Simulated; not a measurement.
## ScAu2, settings compared

input.yaml:

```yaml
crystal:
  lattice:
    - [0.0, 4.0813, 0.0]
    - [4.0813, 0.0, 0.0]
    - [2.04065, 2.04065, -4.969856]
  atoms:
    - { symbol: Au, position: [0.75, 0.25, 0.5] }
    - { symbol: Au, position: [0.25, 0.75, 0.5] }
    - { symbol: Sc, position: [0.0, 0.0, 0.0] }
  symmetry: { tolerance: 0.0003 }
kpoints:
  mp_grid: { grid: [5, 5, 5], shift: [0, 0, 0] }
magnetization:
  spin_polarized: false
scf:
  occupations: { method: fermi_dirac, width: 0.031 }
hamiltonian:
  pseudopotentials: { kind: paw }
  xc: pbe
basis:
  ecutwfc: 420
output:
  forces: true
  stress: true
  eigenvalues: true
  write_density: true
  write_potential: true
  elf: true
  volumetric_format: npy
```

Run with:

```bash
dft run input.yaml --threads 1 --pin off --max-ram 2560MiB --backend cpu --events-out ev --progress --plain --runs-dir out
```

Origin of the cell: a known structure type with other elements, at an estimated volume, so it need not be a known compound.

Output of this run (shortened):

```
SCF iter   1: F=—  HF=-28434.820110 eV  Δρ=6.82e-3  dr2=8.50e-2
SCF iter   2: F=—  HF=-28434.829279 eV  Δρ=9.63e-3  dr2=1.29e-1  defer=5
SCF iter   3: F=—  HF=-28434.810187 eV  Δρ=2.74e-3  dr2=8.36e-3  defer=5
SCF iter   4: F=—  HF=-28434.808684 eV  Δρ=4.11e-4  dr2=2.80e-4  defer=5
SCF iter   5: F=—  HF=-28434.808670 eV  Δρ=6.47e-5  dr2=2.22e-6  defer=5
SCF iter   6: F=—  HF=-28434.808662 eV  Δρ=1.20e-5  dr2=1.51e-7  defer=5
SCF iter   7: F=-28434.808662 eV  HF=-28434.808662 eV  Δρ=2.73e-6  dr2=7.04e-9
SCF 1 converged in 7 iterations: F = -28434.808662 eV  dr2 = 7.04e-9
SCF converged after 7 iterations
Free energy (F): -28434.808662 eV
Harris-Foulkes:  -28434.808662 eV  (|F-HF|=4.03e-9)
Internal energy: -28434.800041 eV  (E = F + TS)
E sigma→0 (E₀):  -28434.804351 eV
Entropy (-TS):   -0.008621 eV (-2.874 meV/atom)
Fermi energy:    10.356362 eV
--- Per-component energies (eV) ---
  E_band       = -970.688284
  E_kinetic    = 1458.846427
  E_local      = -6624.642762  (includes V_loc(G=0)·N_el)
  E_nonlocal   = 227.262323
  E_hartree    = 2739.204181
  E_xc         = -556.245697
  E_vxc        = -673.867961  (∫ρ·V_xc dr)
  E_paw        = -20366.609037  (= ΣΔE_a)
  E_vpaw       = -836.692646  (= ΣTr[D̂ρ^β])
  E_aug_tail   = 0.002886  (compensation charges beyond the density's cutoff)
  E_ewald      = -5312.618364
  E_smearing   = -0.008621  (= −TS)
  Σ components = -28434.808662   (vs F -28434.808662, Δ=0.00e0)
--- Forces (eV/Å), atoms counted from 1 ---
  atom   1  Au    -0.000000     0.000000     0.000000
  atom   2  Au     0.000000     0.000000    -0.000000
  atom   3  Sc     0.000000    -0.000000     0.000000
  max |Σ_I F_I| component: 4.16e-17 eV/Å
--- Stress (GPa, compression-positive) ---
      -10.877710      -0.000000      -0.000000
       -0.000000     -10.877710      -0.000000
       -0.000000      -0.000000     -15.419554
  P = ⅓ Tr σ = -12.3917 GPa (-123.917 kbar)
```

The same input was run again with these changes:

1. `accuracy` default → low; `hamiltonian.pseudopotentials` { kind: paw } → { kind: paw, source: jth }
2. `scf.initial_density.chi_scale` default → 0.3; `hamiltonian.xc` pbe → r2scan
3. `accuracy` default → high
4. `kpoints.mp_grid.grid` [5, 5, 5] → [1, 1, 1]; `scf.max_iter` default → 60

```csv
run,end,SCF iterations,P (GPa),max force component (eV/Å),moment (μB),ΔE(σ→0) (meV/atom)
base,converged,7,-12.39,0.000,–,0
1,converged,14,-12.27,0.000,–,–
2,converged,16,-14.41,0.000,–,–
3,converged,9,-12.39,0.000,–,0.00
4,converged,14,-2.33,0.000,–,1120.73
```

Energies are compared only where functional, datasets, charge and starting cell are the same.

Not properties of the system: run 1 (too coarse or loose: `accuracy` = low), run 4 (one k-point for a small cell).

Caveats of the base run: no moments, though an odd count or open d shells may carry them; no spin-orbit coupling, though heavy elements are present; the k mesh is coarse if the cell is a metal.

Run 1: the cutoff lies below the datasets' advice.
Run 2: the cutoff lies below the datasets' advice.

The base run took 3.8 s on 1 thread of Intel(R) Xeon(R) Platinum 8488C (Sapphire Rapids), on a shared host, peak memory 0.42 GiB, from the program's own first density.
